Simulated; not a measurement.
input.yaml

```yaml
crystal:
  lattice:
    - [-3.0510789736, 2.6361540653, 1.3407205428]
    - [2.6361540653, -3.0510789736, 1.3407205428]
    - [2.2937712662, 2.2937712662, -2.1006562723]
  atoms:
    - { symbol: Ru, position: [0.9805386393, 0.0194613607, 0.0] }
    - { symbol: Ru, position: [0.7694613607, 0.2305386393, 0.5] }
hamiltonian:
  xc: rpbe
  pseudopotentials:
    kind: paw
    paw:
      Ru: "pseudopotentials/Ru.paw"
basis:
  ecutwfc: 420
  fft_grid_basis: typed
kpoints:
  mp_grid: { grid: [27, 27, 19], shift: [0, 0, 0] }
magnetization:
  spin_polarized: false
scf:
  occupations: { method: fermi_dirac, width: 0.1 }
output:
  write_density: true
  write_potential: true
  elf: true
  volumetric_format: npy
```

and its output:

```
Engine: dft, aarch64-unknown-linux-gnu
Pseudopotentials: kind: paw
Pseudopotential: Ru, paw, valence charge 16, recommended cutoff 420 eV (normal) 
Functional definition: RPBE
  parameter kappa = 0.804
  parameter beta = 0.06672455060314922
  exchange = rpbe_x(kappa = kappa, mu = beta*pi^2/3)
  correlation = pbe_c(beta = beta)
Crystal: 2 atoms, lattice volume = 30.023 Å³
Basis set: ecut = 420 eV, 605 PW (Γ)
Bands: 20, of which v1, the nominal top of the filled ones, is band 16 counted from 1 (15 counted from 0)
Symmetry: 4 space group operations
Space group: C2/c (ITA 15), of the structure as read, at distance tolerance 3.1e-5 Å
k-points: 3598 of 13851
Non-local potential: Ru, projectors of the file, l = 0: 3, l = 1: 2, l = 2: 2, l = 3: 1
PAW form: soft (Blöchl's): semilocal exchange-correlation on the pseudo side does not see the compensation charge
PAW frozen core: Ru, regenerated for the run's functional, and the local potential with it (the file was generated under x = pbe(κ = 0.804, μ = 0.2195149727645171), c = pbe(β = 0.06672455060314922))
PAW one-centre angular grid: Ru, 590 points (default); XC on 64 Gauss nodes
Initial density: superposition of atomic densities (neutral atoms: chi_scale 0, normalization atom), corrected by the library's trained network
Initial wavefunctions: pseudopotential atomic-orbital guess
Functional: x = rpbe, c = pbe(β = 0.06672455060314922)
SCF iter   1: F=—  HF=-11771.365873 eV  |F-HF|=—  |Δ(HF+E_count)|=         —  Δρ=9.30e-3  dr2=1.13e-2  ethr=1.77e-3  ⟨swp⟩=4.9  Hψ=282219  notcnv=0
SCF iter   2: F=—  HF=-11771.366968 eV  |F-HF|=—  |Δ(HF+E_count)|=   1.09e-3  Δρ=5.26e-3  dr2=4.09e-3  ethr=3.53e-5  ⟨swp⟩=2.5  Hψ=143491  notcnv=0
SCF iter   3: F=—  HF=-11771.367444 eV  |F-HF|=—  |Δ(HF+E_count)|=   4.76e-4  Δρ=7.47e-4  dr2=2.95e-4  ethr=1.28e-5  ⟨swp⟩=2.0  Hψ=101081  notcnv=0
SCF iter   4: F=—  HF=-11771.367385 eV  |F-HF|=—  |Δ(HF+E_count)|=   5.89e-5  Δρ=3.40e-4  dr2=6.82e-5  ethr=9.22e-7  ⟨swp⟩=2.2  Hψ=114256  notcnv=0
SCF iter   5: F=—  HF=-11771.367371 eV  |F-HF|=—  |Δ(HF+E_count)|=   1.41e-5  Δρ=1.29e-4  dr2=7.87e-6  ethr=2.13e-7  ⟨swp⟩=2.0  Hψ=97303  notcnv=0
SCF iter   6: F=—  HF=-11771.367370 eV  |F-HF|=—  |Δ(HF+E_count)|=   1.38e-6  Δρ=3.38e-5  dr2=5.31e-7  ethr=2.46e-8  ⟨swp⟩=2.0  Hψ=99846  notcnv=0
SCF iter   7: F=-11771.367370 eV  HF=-11771.367370 eV  |F-HF|=1.18e-8  |Δ(HF+E_count)|=   1.06e-7  Δρ=5.99e-6  dr2=1.71e-8  ethr=3.13e-10  ⟨swp⟩=4.0  Hψ=227785  notcnv=0
SCF 1 converged in 7 iterations: F = -11771.367370 eV  dr2 = 1.71e-8
SCF converged after 7 iterations
Free energy (F): -11771.367370 eV
Harris-Foulkes:  -11771.367370 eV  (|F-HF|=1.18e-8)
Internal energy: -11771.312416 eV  (E = F + TS)
E sigma→0 (E₀):  -11771.339893 eV
Entropy (-TS):   -0.054953 eV (-27.477 meV/atom)
Fermi energy:    20.876291 eV
--- Per-component energies (eV) ---
  E_band       = -185.029940
  E_kinetic    = 1027.058792
  E_local      = -2873.631636  (includes V_loc(G=0)·N_el)
  E_nonlocal   = 685.081207
  E_hartree    = 947.873439
  E_xc         = -380.334838
  E_vxc        = -476.806370  (∫ρ·V_xc dr)
  E_paw        = -6936.055971  (= ΣΔE_a)
  E_vpaw       = -442.475517  (= ΣTr[D̂ρ^β])
  E_aug_tail   = -0.000328  (compensation charges beyond the density's cutoff)
  E_ewald      = -4241.102687
  E_core_change = -0.200394  (= ΣΔE_core)
  E_smearing   = -0.054953  (= −TS)
  E_closure    = 0.000000  (closes the sum)
  Σ components = -11771.367370   (vs F -11771.367370, Δ=0.00e0)
--- Band table (eV; the first three rows and the last of 3598) ---
  k-point 0: bands = ["-52.1398", "-51.8891", "-22.5388", "-21.9818", "-21.8690", "-21.5742", "-21.5579", "-21.5476", "13.5829", "14.9625", "15.8818", "17.8368", "18.1548", "19.3882", "19.8461", "20.7700", "21.0016", "22.0906", "22.9667", "24.5289"]
  k-point 1: bands = ["-52.1367", "-51.8895", "-22.5320", "-21.9947", "-21.8658", "-21.5750", "-21.5736", "-21.5509", "13.6596", "15.0424", "15.8843", "17.8495", "18.1496", "19.3619", "19.8546", "20.4803", "21.2632", "22.0797", "22.6150", "24.9692"]
  k-point 2: bands = ["-52.1279", "-51.8906", "-22.5122", "-22.0314", "-21.8565", "-21.6188", "-21.5775", "-21.5615", "13.8844", "15.2741", "15.8908", "17.8717", "18.1409", "19.2832", "19.8848", "20.0875", "21.5750", "22.0324", "22.0544", "25.8274"]
  k-point 3597: bands = ["-51.9706", "-51.9590", "-22.5859", "-22.5804", "-21.6950", "-21.6689", "-21.6629", "-21.6627", "15.4142", "15.4698", "17.6349", "17.9516", "18.8738", "18.8961", "21.2152", "21.2439", "21.4663", "21.6964", "22.5181", "22.9010"]
```

Cost: the run behind this (2 atoms in its input) took 69 s of wall time on 2 threads (processor not recorded). The program was a development build.
